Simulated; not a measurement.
The calculation used DFT PBE, scalar-relativistic, plane waves, PAW. All cells share a 420 eV cutoff and Γ-centred k meshes spaced at most about 0.3 Å⁻¹ (about 0.25 or finer for metals, 2π included). No spin polarisation.

These are static total energies at zero pressure.

Compare these two cells of TiGa₆, each relaxed at this level.

A.

```
CELL_PARAMETERS angstrom
2.63587 1.52182 5.14470
-2.63587 1.52182 5.14470
0.00000 -3.04364 5.14470
ATOMIC_POSITIONS crystal
Ti 0.00000 0.00000 0.00000
Ga 0.41115 0.91647 0.41115
Ga 0.41115 0.41115 0.91647
Ga 0.91647 0.41115 0.41115
Ga 0.58885 0.08353 0.58885
Ga 0.08353 0.58885 0.58885
Ga 0.58885 0.58885 0.08353
```

B.

```
CELL_PARAMETERS angstrom
0.00000 3.96376 3.96376
3.96376 0.00000 3.96376
3.96376 3.96376 0.00000
ATOMIC_POSITIONS crystal
Ti 0.00000 0.00000 0.00000
Ga 0.50000 0.50000 0.00000
Ga 0.50000 0.00000 0.50000
Ga 0.00000 0.00000 0.50000
Ga 0.00000 0.50000 0.00000
Ga 0.00000 0.50000 0.50000
Ga 0.50000 0.00000 0.00000
```

**Question.** Which form is favoured at zero pressure, and by what margin per atom?

**Answer.** B is lower, by 103 meV/atom. A has space group R-3m (No. 166), 17.7 Å³/atom and no gap on its mesh; B has space group Fm-3m (No. 225), 17.8 Å³/atom and no gap. Counting all near atoms (those within 1.25 times the shortest distance at each site), A has Ti 12, Ga 9 and B has Ti 12, Ga 10. In A, around Ti lie 12 Ga at 2.96 Å; around Ga lie 5 Ga at 2.61–2.69 Å, 2 Ga at 2.90 Å and 2 Ti at 2.96 Å. In B, Ti is surrounded by 12 Ga at 2.80 Å; Ga is surrounded by 2 Ti at 2.80 Å and 8 Ga at 2.80 Å. Both come from invented guesses. The lowest form computed isn't among them: it has space group P4/mmm (No. 123), 17.7 Å³/atom and lies 30 meV/atom below the best shown.

Cells relaxed within their symmetry can be saddle points. Some candidate types were left out of the draw beforehand, so a known form may be missing.
